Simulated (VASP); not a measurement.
# VASP 6.6.1, r²SCAN single-point calculation, CsBr (strained CsCl)

INCAR

```
LREAL = .FALSE.
EDIFF = 1E-7
NELM = 120
ALGO = Normal
LASPH = .TRUE.
METAGGA = R2SCAN
NBANDS = 15
ISMEAR = 0
LWAVE = .FALSE.
ISIF = 2
PREC = Accurate
SIGMA = 0.01
IBRION = -1
ENCUT = 520
LCHARG = .FALSE.
NSW = 0
```

KPOINTS

```
KPOINTS created by Atomic Simulation Environment
0
Gamma
6 6 6
0 0 0
```

KPOINTS_OPT

```
special points
5
Reciprocal
0.0000000000 0.0000000000 0.0000000000 1
0.0000000000 0.5000000000 0.0000000000 1
0.5000000000 0.5000000000 0.0000000000 1
0.5000000000 0.5000000000 0.5000000000 1
0.5000000000 0.0000000000 0.5000000000 1
```

POSCAR

```
Cs Br
 1.0000000000000000
     4.5681742760999997    0.0000000000000000    0.0000000000000000
     0.0000000000000000    4.3193780976999996    0.0000000000000000
     0.0000000000000000    0.0000000000000000    4.3193780976999996
 Cs  Br
   1   1
Cartesian
  0.0000000000000000  0.0000000000000000  0.0000000000000000
  2.2840871380499999  2.1596890488500002  2.1596890488500002
```

VASP ran with the recommended PBE PAW datasets (16 valence electrons in the cell).

Command

```
mpirun -np 1 vasp_std
```

OSZICAR

```
N       E                     dE             d eps       ncg     rms          rms(c)
DAV:   1     0.520924981915E+02    0.52092E+02   -0.65175E+03  1200   0.912E+02
DAV:   2    -0.383339988120E+02   -0.90426E+02   -0.83034E+02  1743   0.156E+02
DAV:   3    -0.458558389951E+02   -0.75218E+01   -0.74941E+01  1557   0.494E+01
DAV:   4    -0.459218057529E+02   -0.65967E-01   -0.65961E-01  1382   0.545E+00
DAV:   5    -0.459221702918E+02   -0.36454E-03   -0.36453E-03  1620   0.418E-01    0.174E+00
DAV:   6    -0.423619468899E+02    0.35602E+01   -0.55097E-01  1515   0.549E+00    0.134E+00
DAV:   7    -0.422975891110E+02    0.64358E-01   -0.33110E-01  1536   0.297E+00    0.727E-01
DAV:   8    -0.423035437226E+02   -0.59546E-02   -0.37250E-02  1396   0.112E+00    0.333E-01
DAV:   9    -0.423041147919E+02   -0.57107E-03   -0.96717E-03  1389   0.752E-01    0.118E-01
DAV:  10    -0.423044851934E+02   -0.37040E-03   -0.26888E-03  1543   0.265E-01    0.718E-02
DAV:  11    -0.423043606254E+02    0.12457E-03   -0.50931E-04  1508   0.135E-01    0.759E-03
DAV:  12    -0.423043616095E+02   -0.98413E-06   -0.21432E-05  1305   0.310E-02    0.317E-03
DAV:  13    -0.423043618652E+02   -0.25564E-06   -0.12077E-06  1515   0.788E-03    0.106E-03
DAV:  14    -0.423043617752E+02    0.89949E-07   -0.42046E-08  1062   0.119E-03
   1 F= -.42304362E+02 E0= -.42304362E+02  d E =-.314955E-42
       N       E                     dE             ncg
DAV:   1     0.884432110460E+03   -0.22049E+04      150
DAV:   2     0.433573660422E+03   -0.45086E+03      200
DAV:   3     0.398175982709E+03   -0.35398E+02      213
DAV:   4     0.397863340238E+03   -0.31264E+00      164
DAV:   5     0.397861487252E+03   -0.18530E-02      213
DAV:   6     0.397861468946E+03   -0.18306E-04      185
DAV:   7     0.397861468693E+03   -0.25237E-06      206
DAV:   8     0.397861468690E+03   -0.36508E-08      145
```

From OUTCAR

```
k-points           NKPTS =     40   k-points in BZ     NKDIM =     40   number of bands    NBANDS=     15

   NELECT =      16.0000    total number of electrons

   dimension x,y,z NGX =    36 NGY =   32 NGZ =   32
   dimension x,y,z NGXF=    72 NGYF=   64 NGZF=   64

  energy-cutoff  :      520.00
  volume of cell :       85.23
      direct lattice vectors                 reciprocal lattice vectors
     4.568174276  0.000000000  0.000000000     0.218905834  0.000000000  0.000000000
     0.000000000  4.319378098  0.000000000     0.000000000  0.231514810  0.000000000
     0.000000000  0.000000000  4.319378098     0.000000000  0.000000000  0.231514810

 k-points in reciprocal lattice and weights: KPOINTS created by Atomic Simulation Env
   0.00000000  0.00000000  0.00000000       0.005
   0.16666667  0.00000000  0.00000000       0.009
   0.33333333  0.00000000  0.00000000       0.009
   0.50000000  0.00000000  0.00000000       0.005
   0.00000000  0.16666667  0.00000000       0.019
   0.16666667  0.16666667  0.00000000       0.037
   0.33333333  0.16666667  0.00000000       0.037
   0.50000000  0.16666667  0.00000000       0.019
   ...

 E-fermi :  -0.8502

 k-point     1 :       0.0000    0.0000    0.0000
  band No.  band energies     occupation
      1     -21.4777      2.00000
      2     -13.7329      2.00000
      3      -7.7709      2.00000
      4      -7.6953      2.00000
      5      -7.6953      2.00000
      6      -1.1633      2.00000
      7      -0.9719      2.00000
      8      -0.9719      2.00000
      9       3.8819      0.00000
     10       4.4132      0.00000
     11       4.4876      0.00000
     12       8.4159      0.00000
     13       8.4159      0.00000
     14       8.8041      0.00000
     15      11.1331      0.00000

 k-point     2 :       0.1667    0.0000    0.0000
  band No.  band energies     occupation
      1     -21.4709      2.00000
      2     -13.7382      2.00000
      3      -7.8188      2.00000
      4      -7.6808      2.00000
      5      -7.6808      2.00000
      6      -1.4605      2.00000
      7      -1.0098      2.00000
      8      -1.0098      2.00000
      9       4.4442      0.00000
     10       4.6326      0.00000
     11       4.8895      0.00000
     12       8.3833      0.00000
     13       8.3833      0.00000
     14       8.9109      0.00000
     15       9.9977      0.00000

 k-point     3 :       0.3333    0.0000    0.0000
  band No.  band energies     occupation
      1     -21.4572      2.00000
      2     -13.7495      2.00000
      3      -7.9078      2.00000
      4      -7.6513      2.00000
      5      -7.6513      2.00000
      6      -1.9525      2.00000
      7      -1.0863      2.00000
      8      -1.0863      2.00000
      9       4.9999      0.00000
     10       5.6039      0.00000
     11       6.0721      0.00000
     12       8.4137      0.00000
     13       8.4137      0.00000
     14       8.6133      0.00000
     15       9.1606      0.00000

 k-point     4 :       0.5000    0.0000    0.0000
  band No.  band energies     occupation
      1     -21.4504      2.00000
      2     -13.7555      2.00000
      3      -7.9491      2.00000
      4      -7.6364      2.00000
      5      -7.6364      2.00000
      6      -2.1650      2.00000
      7      -1.1250      2.00000
      8      -1.1250      2.00000
      9       5.2556      0.00000
     10       6.2665      0.00000
     11       6.9256      0.00000
     12       7.9991      0.00000
     13       8.4924      0.00000
     14       8.4924      0.00000
     15       9.3119      0.00000

 k-point     5 :       0.0000    0.1667    0.0000
  band No.  band energies     occupation
      1     -21.4657      2.00000
      2     -13.7301      2.00000
      3      -7.8076      2.00000
      4      -7.7468      2.00000
      5      -7.6748      2.00000
      6      -1.3388      2.00000
      7      -1.2065      2.00000
      8      -0.9976      2.00000
      9       4.4136      0.00000
     10       4.6895      0.00000
     11       5.0606      0.00000
     12       8.2306      0.00000
     13       8.5435      0.00000
     14       8.5575      0.00000
     15      10.2390      0.00000

 k-point     6 :       0.1667    0.1667    0.0000
  band No.  band energies     occupation
      1     -21.4592      2.00000
      2     -13.7297      2.00000
      3      -7.8513      2.00000
      4      -7.7652      2.00000
      5      -7.6618      2.00000
      6      -1.5256      2.00000
      7      -1.2215      2.00000
      8      -1.0178      2.00000
      9       4.7627      0.00000
     10       5.0184      0.00000
     11       5.3300      0.00000
     12       8.0330      0.00000
     13       8.0872      0.00000
     14       8.9557      0.00000
     15      10.3647      0.00000

 k-point     7 :       0.3333    0.1667    0.0000
  band No.  band energies     occupation
      1     -21.4461      2.00000
      2     -13.7294      2.00000
      3      -7.9415      2.00000
      4      -7.7939      2.00000
      5      -7.6353      2.00000
      6      -1.8558      2.00000
      7      -1.2506      2.00000
      8      -1.0598      2.00000
      9       5.1890      0.00000
     10       5.7228      0.00000
     11       6.2804      0.00000
     12       7.8437      0.00000
     13       8.0214      0.00000
     14       8.6817      0.00000
     15       9.5041      0.00000

 k-point     8 :       0.5000    0.1667    0.0000
  band No.  band energies     occupation
      1     -21.4395      2.00000
      2     -13.7295      2.00000
      3      -7.9837      2.00000
      4      -7.8088      2.00000
      5      -7.6219      2.00000
      6      -2.0008      2.00000
      7      -1.2692      2.00000
      8      -1.0816      2.00000
      9       5.3507      0.00000
     10       6.3461      0.00000
     11       6.5129      0.00000
     12       8.0412      0.00000
     13       8.1864      0.00000
     14       8.2803      0.00000
     15       9.4557      0.00000

 k-point     9 :       0.0000    0.3333    0.0000
  band No.  band energies     occupation
      1     -21.4415      2.00000
      2     -13.7256      2.00000
      3      -8.0145      2.00000
      4      -7.6974      2.00000
      5      -7.6331      2.00000
      6      -1.9326      2.00000
      7      -1.2963      2.00000
      8      -1.0519      2.00000
      9       5.0295      0.00000
     10       5.8480      0.00000
     11       6.3589      0.00000
     12       8.0492      0.00000
     13       8.2155      0.00000
     14       8.6454      0.00000
     15       8.9037      0.00000

 k-point    10 :       0.1667    0.3333    0.0000
  band No.  band energies     occupation
      1     -21.4355      2.00000
      2     -13.7133      2.00000
      3      -8.0478      2.00000
      4      -7.7855      2.00000
      5      -7.6231      2.00000
      6      -1.8567      2.00000
      7      -1.3696      2.00000
      8      -1.0367      2.00000
      9       5.1584      0.00000
     10       5.8073      0.00000
     11       6.5438      0.00000
     12       7.7095      0.00000
     13       7.9210      0.00000
     14       8.5910      0.00000
     15       9.3689      0.00000

 k-point    11 :       0.3333    0.3333    0.0000
  band No.  band energies     occupation
      1     -21.4236      2.00000
      2     -13.6887      2.00000
      3      -8.1080      2.00000
      4      -7.9592      2.00000
      5      -7.6029      2.00000
      6      -1.7318      2.00000
      7      -1.4825      2.00000
      8      -1.0063      2.00000
      9       5.0421      0.00000
     10       5.6582      0.00000
     11       7.2140      0.00000
     12       7.4987      0.00000
     13       7.7969      0.00000
     14       8.3569      0.00000
     15       9.8667      0.00000

 k-point    12 :       0.5000    0.3333    0.0000
  band No.  band energies     occupation
      1     -21.4177      2.00000
      2     -13.6764      2.00000
      3      -8.1236      2.00000
      4      -8.0568      2.00000
      5      -7.5927      2.00000
      6      -1.6909      2.00000
      7      -1.5149      2.00000
      8      -0.9912      2.00000
      9       4.9634      0.00000
     10       5.4814      0.00000
     11       7.1593      0.00000
     12       7.3320      0.00000
     13       8.0683      0.00000
     14       9.5710      0.00000
     15       9.8458      0.00000

 k-point    13 :       0.0000    0.5000    0.0000
  band No.  band energies     occupation
      1     -21.4292      2.00000
      2     -13.7240      2.00000
      3      -8.1101      2.00000
      4      -7.6722      2.00000
      5      -7.6119      2.00000
      6      -2.1858      2.00000
      7      -1.3429      2.00000
      8      -1.0806      2.00000
      9       5.3993      0.00000
     10       6.6902      0.00000
     11       7.0244      0.00000
     12       7.8955      0.00000
     13       8.0489      0.00000
     14       8.1232      0.00000
     15       9.1293      0.00000

 ...

  Total       -0.7997068     -0.1484432     -0.1484432      0.0000000      0.0000000      0.0000000
  in kB      -15.0333673     -2.7905245     -2.7905245      0.0000000      0.0000000      0.0000000
  external PRESSURE =      -6.8714721 kB  Pullay stress =       0.0000000 kB

 POSITION                                       TOTAL-FORCE (eV/Angst)
 -----------------------------------------------------------------------------------
      0.00000      0.00000      0.00000         0.000000      0.000000      0.000000
      2.28409      2.15969      2.15969         0.000000      0.000000      0.000000
 -----------------------------------------------------------------------------------
    total drift:                                0.000000      0.000000      0.000000

  FREE ENERGIE OF THE ION-ELECTRON SYSTEM (eV)
  ---------------------------------------------------
  free  energy   TOTEN  =       -42.3043617752 eV

  energy  without entropy=      -42.3043617752  energy(sigma->0) =      -42.30436178
```

| Property | Result |
| --- | --- |
| gap between bands v and c | 4.83 eV |
| least direct gap | 4.85 eV |
| pressure | -0.7 GPa |

Band v is the last that the valence electrons fill when counted band by band, and c is the next.

The run took about 1.8 min on one core of a shared host (Intel Xeon Platinum 8488C) and held 0.23 GiB at most.
